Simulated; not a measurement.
Theory: DFT PBE, scalar-relativistic, plane waves, PAW. Settings: cutoff 420 eV, Γ-centred meshes spaced at most about 0.3 Å⁻¹, and about 0.25 Å⁻¹ or finer for metals (2π included), Gaussian smearing. No spin polarisation.

These are static total energies at zero pressure.

Two relaxed structures of TaSb4Au:

A.

```yaml
crystal:
  lattice:
    - [4.86215, 0.00000, 0.00000]
    - [-2.43108, 4.21075, 0.00000]
    - [0.00000, 0.00000, 9.16826]
  atoms:
    - { symbol: Ta, position: [0.00000, 0.00000, 0.00000] }
    - { symbol: Sb, position: [0.33333, 0.66667, 0.50000] }
    - { symbol: Sb, position: [0.00000, 0.00000, 0.29479] }
    - { symbol: Sb, position: [0.00000, 0.00000, 0.70521] }
    - { symbol: Sb, position: [0.66667, 0.33333, 0.50000] }
    - { symbol: Au, position: [0.66667, 0.33333, 0.00000] }
```

B.

```yaml
crystal:
  lattice:
    - [0.00000, 4.24373, 4.24373]
    - [4.24373, 0.00000, 4.24373]
    - [4.24373, 4.24373, 0.00000]
  atoms:
    - { symbol: Ta, position: [0.00000, 0.00000, 0.00000] }
    - { symbol: Sb, position: [0.62525, 0.62525, 0.12424] }
    - { symbol: Sb, position: [0.62525, 0.12424, 0.62525] }
    - { symbol: Sb, position: [0.12424, 0.62525, 0.62525] }
    - { symbol: Sb, position: [0.62525, 0.62525, 0.62525] }
    - { symbol: Au, position: [0.25000, 0.25000, 0.25000] }
```

Question: Which form is favoured at zero pressure, and by what margin per atom?

Answer: A is lower, by 123 meV/atom. A has space group P-6m2 (No. 187), 31.3 Å³/atom and no gap on its mesh; B has space group F-43m (No. 216), 25.5 Å³/atom and no gap. Counting Sb atoms around Au and Ta (those within 1.25 times the shortest such distance or 1.15 times the sum of covalent radii; a plus sign parts nearer from farther groups; the shortest distance is added where it is long for a bond), A has Ta 2, Au 6+2 from 3.9 Å and B has Ta 12, Au 12 from 3.5 Å. A holds Sb–Sb nets (shortest 2.81 Å); B holds Sb–Sb bonds in all directions (shortest 2.99 Å). The lower one is the more open, so pressure narrows the difference. Even the lower one lies +0.80 eV/atom against the reference forms of the elements (uncorrected), so neither is stable at this level. Both come from invented guesses. The lowest form computed isn't among them: it has space group I422 (No. 97), 23.3 Å³/atom and lies 0.76 eV/atom below the best shown.

These runs have no spin–orbit coupling, which can matter for Au, Sb and Ta. Cells relaxed within their symmetry can be saddle points. Some structure types and database cells were kept out of the candidates from the start, so a known form may be missing.
